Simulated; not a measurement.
A single layer of GdSBr after relaxation:

```
Gd S Br
1.0
     4.09890    0.00000    0.00000
    -2.04945    3.54976    0.00000
     0.00000    0.00000   32.00000
Gd S Br
1 1 1
Direct
  0.00000 0.00000 0.50680
  0.33333 0.66667 0.54451
  0.66667 0.33333 0.44869
```

The calculation used an electronic-structure code, DFT PBE+U+D3(BJ), scalar-relativistic, plane waves, PAW. Cutoff 420 eV; k points 6×6×1 on the computed 3-atom cell (Γ-centred); Gaussian smearing, width 0.02 eV; U_eff Gd 6.00 eV on the f shells (Löwdin-orthogonalised atomic orbitals); collinear spin with starting moments 7.7 0.0 0.0 μB. The sheet is isolated along c (Coulomb cut-off).

- Band gap on the sampled k points: 3.47 eV
- Least direct gap: 3.51 eV
- Ionisation potential from the Kohn-Sham band edge: 7.45 eV (top face), 6.76 eV (bottom face)
- Electron affinity from the Kohn-Sham band edge: 3.98 eV (top face), 3.29 eV (bottom face)
- Moment: 7.00 μB per cell
- Bader charges (e): Gd1 1.87, S2 -1.18, Br3 -0.70

The state reached may not be the lowest one. Spin-orbit coupling is left out, which matters for the bands of heavy elements. The sheet is a generated trial structure of the 1T type, which may not exist.

Timing: the PBE+U+D3(BJ) single point behind this (3 atoms in its input) needed 37 s of wall time on 4 threads of Arm Neoverse V1, with a peak memory of 1.2 GiB. Launch command: `dft run input.yaml --threads 4 --pin off --max-ram 10240MiB --backend cpu --events-out ev --progress --plain --runs-dir out`. The host was shared with other jobs. The program was a development build.
